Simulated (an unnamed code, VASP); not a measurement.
# Ni5O (O/Ni(110)): VASP beside the unnamed code, part 2 of 2

One calculation is typed for both programs; each brings its own data sets. How far apart do they land? Of the first pair: The structure shown is the start of the unnamed-code relaxation below; VASP solves that cell, so the two are compared at the walk's first step.

VASP 6.6.1 and the unnamed code.

So far: The starting structure; the unnamed code: relaxation, PBE.

**3. VASP: single point, PBE, start cell, pair 1**

Level of this step: PBE, spin-polarised from a ferromagnetic start; plane waves and PAW (Ni, O) (VASP).

The same cell, functional, mesh and smearing now go to VASP, with its own data sets.

Lines of VASP's logs that name or quote its potential files are left out.

INCAR reads:

```
SYSTEM = Ni5O
PREC = Accurate
ENCUT = 520
EDIFF = 1E-06
NELM = 200
ISMEAR = -1
SIGMA = 0.1
LREAL = .FALSE.
ALGO = Normal
GGA = PE
NBANDS = 40
ISPIN = 2
MAGMOM = 0.82 0.65 0.77 0.69 0.83 0.22
LASPH = .TRUE.
LMAXMIX = 4
LORBIT = 11
LWAVE = .FALSE.
LCHARG = .FALSE.
ISIF = 2
LDIPOL = .TRUE.
IDIPOL = 3
DIPOL = 0.5 0.5 0.512
LVHAR = .TRUE.
GGA_COMPAT = .FALSE.
NELMDL = -8
KPAR = 2
```

POSCAR reads:

```
Ni5O
1.0
    3.5200000000      0.0000000000      0.0000000000
    0.0000000000      2.4890158698      0.0000000000
    0.0000000000      0.0000000000     23.3614697668
Ni O
5 1
Direct
    0.0000000000      0.0000000262      0.3852497334
    0.5000000000      0.5000000262      0.4385215529
    0.0000000000      0.0000000262      0.4904099406
    0.5000000000      0.5000000262      0.5465701913
    0.0000000000      0.0000000262      0.5933475136
    0.5000000000      0.5000000262      0.6147502766
```

KPOINTS reads:

```
Automatic mesh
0
Gamma
9 12 1
0 0 0
```

Potentials, in the order of the species: Ni and O (PBE family, release 64).

The run is started by

```sh
mpirun -np 2 vasp_std
```

Numbers of over 12 decimals in the logs are rounded to 6 here.

What it wrote:

```text
[banner, memory and clock lines left out]
running    2 mpi-ranks, on    1 nodes
 distrk:  each k-point on    1 cores,    2 groups
 distr:  one band on    1 cores,    1 groups

 POSCAR found type information on POSCAR NiO
 POSCAR found :  2 types and       6 ions
 LDA part: xc-table for (Slater+PW92), standard interpolation
 POSCAR, INCAR and KPOINTS ok, starting setup
 FFT: planning ... GRIDC
 FFT: planning ... GRID_SOFT
 FFT: planning ... GRID
 WAVECAR not read
 entering main loop
       N       E                     dE             d eps       ncg     rms          rms(c)
DAV:   1     0.441526627319E+03    0.44153E+03   -0.24386E+04  5600   0.140E+03
DAV:   2     0.190311543543E+02   -0.42250E+03   -0.39845E+03  5928   0.328E+02
DAV:   3    -0.349591228827E+02   -0.53990E+02   -0.50783E+02  7304   0.135E+02
DAV:   4    -0.373347479993E+02   -0.23756E+01   -0.23604E+01  6016   0.298E+01
DAV:   5    -0.373718122370E+02   -0.37064E-01   -0.37058E-01  6616   0.340E+00
DAV:   6    -0.373734708506E+02   -0.16586E-02   -0.16586E-02  7216   0.650E-01
DAV:   7    -0.373735630143E+02   -0.92164E-04   -0.92164E-04  7672   0.127E-01
DAV:   8    -0.373735644945E+02   -0.14803E-05   -0.14803E-05  5608   0.155E-02    0.285E+01
DAV:   9    -0.406253692012E+02   -0.32518E+01   -0.67774E+01  7152   0.128E+02    0.342E+01
DAV:  10    -0.452761769146E+02   -0.46508E+01   -0.92211E+01  7000   0.146E+02    0.476E+01
DAV:  11    -0.327490575445E+02    0.12527E+02   -0.68009E+01  7272   0.695E+01    0.225E+01
DAV:  12    -0.342140906793E+02   -0.14650E+01   -0.20508E+01  6088   0.958E+01    0.248E+01
DAV:  13    -0.330224599631E+02    0.11916E+01   -0.29470E+01  7096   0.783E+01    0.221E+01
DAV:  14    -0.310337128340E+02    0.19887E+01   -0.29421E+01  7088   0.700E+01    0.204E+01
[...]
DAV:  38    -0.306414931131E+02   -0.40435E-04   -0.10401E-05  5656   0.310E-02    0.567E-03
DAV:  39    -0.306415513178E+02   -0.58205E-04   -0.94739E-06  5440   0.239E-02    0.123E-02
DAV:  40    -0.306415741390E+02   -0.22821E-04   -0.31268E-06  4936   0.191E-02    0.561E-03
DAV:  41    -0.306415976380E+02   -0.23499E-04   -0.10851E-06  4432   0.752E-03    0.173E-03
DAV:  42    -0.306416096567E+02   -0.12019E-04   -0.69235E-07  4296   0.816E-03    0.335E-03
DAV:  43    -0.306416168957E+02   -0.72389E-05   -0.20771E-07  3896   0.401E-03    0.198E-03
DAV:  44    -0.306416218773E+02   -0.49816E-05   -0.17999E-07  3992   0.234E-03    0.804E-04
DAV:  45    -0.306416219556E+02   -0.78330E-07   -0.32310E-08  4048   0.133E-03
   1 F= -.30641622E+02 E0= -.30484779E+02  d E =-.313686E+00  mag=     2.9059
```

Hardware: 2 MPI ranks of Intel Xeon 6975P-C (Granite Rapids), shared host.

From OUTCAR (step 3):

```text
ion  position               nearest neighbor table
   1  0.000  0.000  0.385-   3 2.46   2 2.49   2 2.49   2 2.49   2 2.49
   2  0.500  0.500  0.439-   3 2.47   3 2.47   3 2.47   3 2.47   1 2.49   1 2.49   1 2.49   1 2.49
                             4 2.52
   3  0.000  0.000  0.490-   5 2.40   1 2.46   2 2.47   2 2.47   2 2.47   2 2.47   4 2.52   4 2.52
                             4 2.52   4 2.52
   4  0.500  0.500  0.547-   6 1.59   5 2.42   5 2.42   5 2.42   5 2.42   3 2.52   3 2.52   3 2.52
                             3 2.52   2 2.52
   5  0.000  0.000  0.593-   6 2.21   6 2.21   6 2.21   6 2.21   3 2.40   4 2.42   4 2.42   4 2.42
                             4 2.42
   6  0.500  0.500  0.615-   4 1.59   5 2.21   5 2.21   5 2.21   5 2.21

  LATTYP: Found a simple orthorhombic cell.
 ALAT       =     2.4890158698
 B/A-ratio  =     1.4142135624
 C/A-ratio  =     9.3858259605

 Subroutine GETGRP returns: Found  4 space group operations
 (whereof  4 operations were pure point group operations)

The static configuration has the point symmetry C_2v.

 Found     35 irreducible k-points:

   k-points           NKPTS =     35   k-points in BZ     NKDIM =     35   number of bands    NBANDS=     40

   dimension x,y,z NGX =    28 NGY =   20 NGZ =  180
   dimension x,y,z NGXF=    56 NGYF=   40 NGZF=  360

   ENCUT  =  520.0 eV  38.22 Ry    6.18 a.u.   6.54  4.63 43.44*2*pi/ulx,y,z

   NELECT =      56.0000    total number of electrons

 k-points in reciprocal lattice and weights: Automatic mesh
   0.00000000  0.00000000  0.00000000       0.009
   0.11111111  0.00000000  0.00000000       0.019
   0.22222222  0.00000000  0.00000000       0.019
   0.33333333  0.00000000  0.00000000       0.019
   0.44444444  0.00000000  0.00000000       0.019
   0.00000000  0.08333333  0.00000000       0.019
   0.11111111  0.08333333  0.00000000       0.037
   0.22222222  0.08333333  0.00000000       0.037
   0.33333333  0.08333333  0.00000000       0.037
[...]
0.33333333  0.50000000  0.00000000       0.019
   0.44444444  0.50000000  0.00000000       0.019

 dipolmoment           0.000000      0.000000      0.040539 electrons x Angstroem

 average (electrostatic) potential at core
       1 -91.7400       2 -92.0361       3 -92.0757       4 -92.7547       5 -92.0788
       6 -77.4227

 E-fermi :  -0.7139

 spin component 1
 k-point     1 :       0.0000    0.0000    0.0000
  band No.  band energies     occupation
    ...
     27      -1.4541      0.99939
     28      -1.2060      0.99277
     29      -1.1870      0.99126
     30      -1.0886      0.97696
     31      -0.8569      0.80699
     32       0.9344      0.00000
     33       1.7906      0.00000
     34       3.5836      0.00000
     35       3.6037      0.00000
     36       4.5441      0.00000
    ...

 k-point     2 :       0.1111    0.0000    0.0000
  band No.  band energies     occupation
    ...
     27      -1.3813      0.99874
     28      -1.3051      0.99730
     29      -1.2652      0.99598
     30      -1.0810      0.97519
     31      -0.7851      0.67096
     32       0.9932      0.00000
     33       2.0220      0.00000
     34       2.6490      0.00000
     35       3.7008      0.00000
     36       4.5414      0.00000
    ...

 k-point     3 :       0.2222    0.0000    0.0000
  band No.  band energies     occupation
    ...
     26      -1.6220      0.99989
     27      -1.5595      0.99979
     28      -1.3406      0.99811
     29      -1.3095      0.99742
     30      -1.0812      0.97525
     31      -0.6653      0.38092
     32       0.9210      0.00000
     33       1.1301      0.00000
     34       2.6829      0.00000
     35       3.2281      0.00000
    ...

 k-point     4 :       0.3333    0.0000    0.0000
  band No.  band energies     occupation
    ...
     26      -1.5898      0.99984
     27      -1.5224      0.99969
     28      -1.3460      0.99821
     29      -1.2916      0.99691
     30      -1.1063      0.98064
     31      -0.5731      0.19660
     32      -0.3504      0.02571
     33       0.7244      0.00000
     34       1.8260      0.00000
     35       3.6938      0.00000
    ...

 k-point     5 :       0.4444    0.0000    0.0000
  band No.  band energies     occupation
    ...
     27      -1.4625      0.99944
     28      -1.3529      0.99833
     29      -1.2701      0.99617
     30      -1.2574      0.99566
     31      -1.0795      0.97483
     32      -0.5282      0.13507
     33      -0.3064      0.01672
     34       1.3112      0.00000
     35       4.6242      0.00000
     36       5.2112      0.00000
    ...

 k-point     6 :       0.0000    0.0833    0.0000
  band No.  band energies     occupation
    ...
     27      -1.4706      0.99948
     28      -1.3501      0.99828
     29      -1.0830      0.97567
     30      -0.9781      0.93352
     31      -0.9594      0.92093
     32       1.0580      0.00000
     33       2.0023      0.00000
     34       3.7618      0.00000
     35       3.8983      0.00000
     36       4.6922      0.00000
    ...

  Total       -2.1920767      2.5593306      9.8195516      0.0000000      0.0000000      0.0000000
  in kB      -17.1591528     20.0339453     76.8655511      0.0000000      0.0000000      0.0000000
  external PRESSURE =      26.5801145 kB  Pullay stress =       0.0000000 kB

  energy-cutoff  :      520.00
  volume of cell :      204.68
      direct lattice vectors                 reciprocal lattice vectors
     3.520000000  0.000000000  0.000000000     0.284090909  0.000000000  0.000000000
     0.000000000  2.489015870  0.000000000     0.000000000  0.401765217  0.000000000
     0.000000000  0.000000000 23.361469767     0.000000000  0.000000000  0.042805526

 POSITION                                       TOTAL-FORCE (eV/Angst)
 -----------------------------------------------------------------------------------
      0.00000      0.00000      9.00000         0.000000      0.000000      0.598612
      1.76000      1.24451     10.24451         0.000000      0.000000     -0.504575
      0.00000      0.00000     11.45670         0.000000      0.000000     -0.595493
      1.76000      1.24451     12.76868         0.000000      0.000000     -6.184904
      0.00000      0.00000     13.86147         0.000000      0.000000      1.206001
      1.76000      1.24451     14.36147         0.000000      0.000000      5.480359
 -----------------------------------------------------------------------------------
    total drift:                                0.000000     -0.000076     -0.001203

  FREE ENERGIE OF THE ION-ELECTRON SYSTEM (eV)
  ---------------------------------------------------
  free  energy   TOTEN  =       -30.6416219556 eV

  energy  without entropy=      -30.3279358535  energy(sigma->0) =      -30.48477890

 vacuum level on the upper side and lower side of the slab         4.596         3.759

 total charge
# of ion       s       p       d       tot
------------------------------------------
    1        0.462   0.294   8.323   9.079
    2        0.494   0.471   8.304   9.268
    3        0.491   0.500   8.327   9.319
    4        0.578   0.753   8.486   9.817
    5        0.384   0.403   8.395   9.182
    6        1.597   3.348   0.000   4.946
--------------------------------------------------
tot          4.007   5.769  41.835  51.611

 magnetization (x)
# of ion       s       p       d       tot
------------------------------------------
    1        0.003  -0.011   0.775   0.767
    2       -0.005  -0.024   0.616   0.587
    3       -0.004  -0.018   0.684   0.662
    4       -0.003  -0.010   0.282   0.268
    5       -0.005  -0.003   0.497   0.489
    6        0.002   0.123   0.000   0.125
--------------------------------------------------
tot         -0.012   0.057   2.853   2.899

[... 6 further parts left out ...]
```

**4. Differences**

Known differences besides the potentials themselves: VASP starts from the moments at which the unnamed code ended; the data sets hold 96 valence electrons in the unnamed code (on its default PAW (the set named soft_2) files) and 56 in VASP; the cutoff is 420 eV in the unnamed code and 520 eV in VASP. Total energies have different zeros and are not compared.

Forces (eV/Å; atoms numbered as in POSCAR):

```
atom       unnamed x, y, z          VASP x, y, z
 Ni1   0.000, 0.000, 0.606   0.000, 0.000, 0.599
 Ni2  0.000, 0.000, -0.526  0.000, 0.000, -0.505
 Ni3  0.000, 0.000, -0.594  0.000, 0.000, -0.595
 Ni4  0.000, 0.000, -5.979  0.000, 0.000, -6.185
 Ni5   0.000, 0.000, 1.173   0.000, 0.000, 1.206
  O6   0.000, 0.000, 5.319   0.000, 0.000, 5.480
```

The forces differ by 62 meV/Å r.m.s., which is 3.2 % of the r.m.s. force of 1.982 eV/Å (both taken over all components). Moments aren't recorded for both runs of this pair, so they may hold unlike magnetic states. Where the cell holds vacuum, a pressure given here is an average over it and none of the material.

**5. Other set-ups**

Further runs change the set-up of one program: the unnamed code's method, potentials or start, or VASP's data sets, cutoff or form of LDA. The table gives that difference for each run.

```
                                   run  r.m.s. force difference (meV/Å)
                              as above                               62
VASP with the data sets Ni_sv_GW and O                               55
```

**6. The unnamed code: relaxation, PBE**

This run makes the geometry at which the two programs are then compared.

The structure compared here is the end of the unnamed-code relaxation.

This is the run of step 2 again, met here at its other cell.

**7. VASP: single point, PBE, relaxed atoms in a fixed cell, pair 2**

The same cell, functional, mesh and smearing now go to VASP, with its own data sets.

Changes to INCAR since step 3:

```diff
@@ -21,3 +21,3 @@
 IDIPOL = 3
-DIPOL = 0.5 0.5 0.512
+DIPOL = 0.5 0.5 0.515
 LVHAR = .TRUE.
```

POSCAR reads:

```
Ni5O
1.0
    3.5200000000      0.0000000000      0.0000000000
    0.0000000000      2.4890158698      0.0000000000
    0.0000000000      0.0000000000     23.3614697668
Ni O
5 1
Direct
    0.0000000000      0.0000000000      0.3852497334
    0.5000000000      0.5000000000      0.4385215500
    0.0000000000      0.0000000000      0.4901294133
    0.5000000000      0.5000000000      0.5437875890
    0.0000000000      0.0000000000      0.6079040359
    0.5000000000      0.5000000000      0.6221072420
```

KPOINTS is that of step 3.

The run is started by

```sh
mpirun -np 2 vasp_std
```

What it wrote:

```text
[... set-up lines as in an earlier step ...]
 entering main loop
       N       E                     dE             d eps       ncg     rms          rms(c)
DAV:   1     0.432713941158E+03    0.43271E+03   -0.24282E+04  5600   0.140E+03
DAV:   2     0.167387229741E+02   -0.41598E+03   -0.39275E+03  5904   0.325E+02
DAV:   3    -0.355799879159E+02   -0.52319E+02   -0.48972E+02  7472   0.132E+02
DAV:   4    -0.379805858798E+02   -0.24006E+01   -0.23732E+01  6072   0.289E+01
[...]
DAV:  47    -0.313399365675E+02   -0.14273E-05   -0.10040E-08  3944   0.403E-04    0.203E-04
DAV:  48    -0.313399377423E+02   -0.11749E-05   -0.53787E-09  3840   0.405E-04    0.121E-04
DAV:  49    -0.313399385604E+02   -0.81812E-06   -0.29545E-09  3760   0.312E-04
   1 F= -.31339939E+02 E0= -.31180295E+02  d E =-.319286E+00  mag=     3.8128
```

From OUTCAR (step 7):

```text
  Total       -5.9932111      0.5588176     -0.5712094      0.0000000      0.0000000      0.0000000
  in kB      -46.9136979      4.3743163     -4.4713170      0.0000000      0.0000000      0.0000000
  external PRESSURE =     -15.6702329 kB  Pullay stress =       0.0000000 kB

 POSITION                                       TOTAL-FORCE (eV/Angst)
 -----------------------------------------------------------------------------------
      0.00000      0.00000      9.00000         0.000000      0.000000      0.526951
      1.76000      1.24451     10.24451         0.000000      0.000000     -0.528239
      0.00000      0.00000     11.45014         0.000000      0.000000     -0.001737
      1.76000      1.24451     12.70368         0.000000      0.000000     -0.060693
      0.00000      0.00000     14.20153         0.000000      0.000000      0.031240
      1.76000      1.24451     14.53334         0.000000      0.000000      0.032478
 -----------------------------------------------------------------------------------
    total drift:                                0.000000     -0.000000     -0.001114

  FREE ENERGIE OF THE ION-ELECTRON SYSTEM (eV)
  ---------------------------------------------------
  free  energy   TOTEN  =       -31.3399385604 eV

  energy  without entropy=      -31.0206523394  energy(sigma->0) =      -31.18029545

 magnetization (x)
# of ion       s       p       d       tot
------------------------------------------
    1        0.005  -0.012   0.793   0.785
    2       -0.007  -0.023   0.635   0.605
    3       -0.004  -0.025   0.751   0.722
    4       -0.004  -0.012   0.690   0.675
    5       -0.001  -0.003   0.804   0.800
    6        0.007   0.212   0.000   0.218
--------------------------------------------------
tot         -0.005   0.137   3.674   3.805

[... 2 parts as in an earlier step ...]

[... 1 further part left out ...]
[key lines of the parts left out:]
E-fermi :  -0.7461
```

**8. Side by side**

What differs besides the data sets and the points named for the pairs above, as far as they apply: the data sets hold 96 valence electrons in the unnamed code (on its default PAW (the set named soft_2) files) and 56 in VASP; site moments are counted in spheres of each program's own size. Total energies have different zeros and are not compared.

Compared:

```
                                   quantity  unnamed  VASP  difference
                          total moment (μB)    3.92  3.81       +0.10
                         moment on Ni5 (μB)    0.83  0.80       +0.03
                         moment on Ni1 (μB)    0.82  0.79       +0.03
                         moment on Ni3 (μB)    0.77  0.72       +0.05
                         moment on Ni4 (μB)    0.69  0.68       +0.02
                         moment on Ni2 (μB)    0.65  0.60       +0.05
                          moment on O6 (μB)    0.22  0.22       +0.01
 work function, lower of the two faces (eV)    4.50  4.49       +0.01
work function, higher of the two faces (eV)    5.31  5.35       -0.03
```

Forces (eV/Å; atoms numbered as in POSCAR):

```
atom       unnamed x, y, z          VASP x, y, z
 Ni1   0.000, 0.000, 0.536   0.000, 0.000, 0.527
 Ni2  0.000, 0.000, -0.541  0.000, 0.000, -0.528
 Ni3   0.000, 0.000, 0.001  0.000, 0.000, -0.002
 Ni4  0.000, 0.000, -0.001  0.000, 0.000, -0.061
 Ni5   0.000, 0.000, 0.000   0.000, 0.000, 0.031
  O6   0.000, 0.000, 0.005   0.000, 0.000, 0.032
```

The forces differ by 18 meV/Å r.m.s., which is 9.9 % of the r.m.s. force of 0.177 eV/Å (both taken over all components). Where the cell holds vacuum, a pressure given here is an average over it and none of the material.

**9. Summary of results**

- r.m.s. force difference (single point, PBE, start cell, pair 1): 3.2 % of the r.m.s. force
- r.m.s. force difference (single point, PBE, relaxed atoms in a fixed cell, pair 2): 18 meV/Å

**Reading.** The r.m.s. force difference is 18 meV/Å (single point, PBE, relaxed atoms in a fixed cell, pair 2), beyond the 12 meV/Å picked in this series as the mark of a large difference. The data sets hold unlike numbers of valence electrons (96 in the unnamed code and 56 in VASP), so part of the differences may come from the potentials. For single point, PBE, start cell, pair 1, no further run moves any of the tabulated differences by more than a quarter of its size. What causes the difference of the single point, PBE, relaxed atoms in a fixed cell, pair 2 pair stays open here. How closely two codes agree says nothing of how well the functional describes the real material.

[Lines on the potential files, build, host, timing and source positions are cut from VASP's logs without a mark.]

[Logs are printed without paths, hosts, clocks, repeated set-up lines and the standing remarks that a program may print on its own settings, such as how far it seeks lower states.]

[Hosts, paths, dates, database ids (printed as entryN), source tags and the programs' standing remarks are cut or masked in the printed files.]

[VASP runs that did not converge can be left out without a line of their own.]
